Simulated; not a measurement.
Computed with DFT PBE, scalar-relativistic, plane waves, PAW. Settings: cutoff 420 eV, Γ-centred meshes spaced at most about 0.3 Å⁻¹ (2π included), Gaussian smearing. No spin polarisation in the final relaxations.

All energies are static (0 K, no zero-point motion). All come from trial cells, and lower structures may exist.

Question: Order these relaxed structures of SnPb2Se3 by energy, lowest first, with the energy over the lowest of them.
A.

```xyz
6
Lattice="-2.1804 6.5427 3.1046 2.1804 -6.5427 3.1046 2.1804 6.5427 -3.1046" Properties=species:S:1:pos:R:3 pbc="T T T"
Sn    2.1804    0.0000    2.9995
Pb    2.1804   -4.3430    3.0518
Pb    2.1804    4.3430    3.0518
Se    0.0000    2.1270    3.1400
Se    2.1804    4.4157    0.0354
Se    2.1804    0.0000    0.1425
```

B.

```xyz
12
Lattice="2.1619 -6.1478 0.0000 2.1619 6.1478 0.0000 0.0000 0.0000 13.2649" Properties=species:S:1:pos:R:3 pbc="T T T"
Sn    2.1619    4.5143    9.9487
Sn    2.1619   -4.5143    3.3162
Pb    2.1619    4.5231    1.0981
Pb    2.1619    4.5231    5.5343
Pb    2.1619   -4.5231   12.1668
Pb    2.1619   -4.5231    7.7306
Se    2.1619    1.6751    1.1567
Se    2.1619    1.6751    5.4758
Se    2.1619    1.7907    9.9487
Se    2.1619   -1.6751   12.1082
Se    2.1619   -1.7907    3.3162
Se    2.1619   -1.6751    7.7891
```

Answer: A (0 meV/atom), B (33 meV/atom). Forms: A Sn and Pb ordered on rock salt sites, Imm2; B Cmcm. Counting Se atoms around Pb and Sn (those within 1.25 times the shortest such distance or 1.15 times the sum of covalent radii, 1.27 where that leaves under three; a plus sign parts nearer from farther groups): A has Sn 5+1, Pb 6; B has Sn 1+4, Pb 5.

No dispersion correction is applied, so the spacing and binding between layers, chains or molecules are poorly described (Cmcm), and this can change margins and order among such cells. These runs have no spin–orbit coupling, which can matter for Pb. Cells relaxed within their symmetry can be saddle points. The Imm2 cell of SnPb2Se3 came from shaking the Cmcm one. Some types were kept out of the candidates beforehand, so the set may lack a known form.

Cost: of two of the runs behind this (PBE cell relaxation; inputs of 6 to 12 atoms), the shorter took 91 s of wall time and the longer 5.4 min, on 4 threads of AMD EPYC 7R43 (Zen 3). Launch command: `dft run input.yaml --threads 4 --pin off --max-ram 8192MiB --backend cpu --events-out ev --progress --plain --runs-dir out`. The hosts were shared, so the times are rough. The program was a development build.
